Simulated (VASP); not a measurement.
# From an unnamed-code input to VASP: CsBr (distorted zincblende)

Unnamed-code input

```yaml
crystal:
  lattice:
    - [-0.0216, 4.0967, 4.0719]
    - [4.1114, 0.0431, 4.0072]
    - [4.1992, 4.1199, -0.0447]
  atoms:
    - { symbol: Cs, position: [0.0353, 0.0043, 0.9498] }
    - { symbol: Br, position: [0.2078, 0.2973, 0.2239] }
kpoints:
  mp_grid: { grid: [4, 4, 4] }
hamiltonian:
  xc: pbesol
scf:
  occupations: { method: fermi_dirac, width: 0.02 }
  n_extra_bands: 4
output:
  forces: true
  stress: true
  eigenvalues: true
```

**Question.** Translate this input to VASP.

**Answer.** 

INCAR

```
ENCUT = 520
SIGMA = 0.02
ISIF = 2
NBANDS = 15
GGA = PS
ISMEAR = -1
LREAL = .FALSE.
NELM = 120
PREC = Accurate
IBRION = -1
LWAVE = .FALSE.
LCHARG = .FALSE.
NSW = 0
EDIFF = 1E-7
LASPH = .TRUE.
```

KPOINTS

```
KPOINTS created by Atomic Simulation Environment
0
Gamma
4 4 4
0 0 0
```

POSCAR

```
Cs Br
 1.0000000000000000
    -0.0216000000000000    4.0967000000000002    4.0719000000000003
     4.1113999999999997    0.0431000000000000    4.0072000000000001
     4.1992000000000003    4.1199000000000003   -0.0447000000000000
 Cs  Br
   1   1
Cartesian
  4.0053166999999998  4.0578798599999999  0.1185129700000000
  2.1580316200000000  1.7865535000000001  2.0274730500000002
```

VASP ran with the recommended PBE PAW datasets (16 valence electrons in the cell). Other inputs would serve too.

```
                                           unnamed       VASP
gap between bands v and c on the k mesh    3.99 eV    3.98 eV
         least direct gap on the k mesh    4.15 eV    4.14 eV
                               pressure   -0.2 GPa   -0.2 GPa
                          largest force  0.29 eV/Å  0.29 eV/Å
```

Datasets and cutoffs are each program's own. VASP's cell holds 16 valence electrons and the unnamed code's 16. The unnamed code's stress includes a Pulay correction; VASP's doesn't.

Time and hardware: the PBEsol single point behind this (2 atoms in its input) took 97 s of wall time on one MPI rank of Intel Xeon Platinum 8488C. Command: `mpirun -np 1 vasp_std`. The host was shared with other jobs.
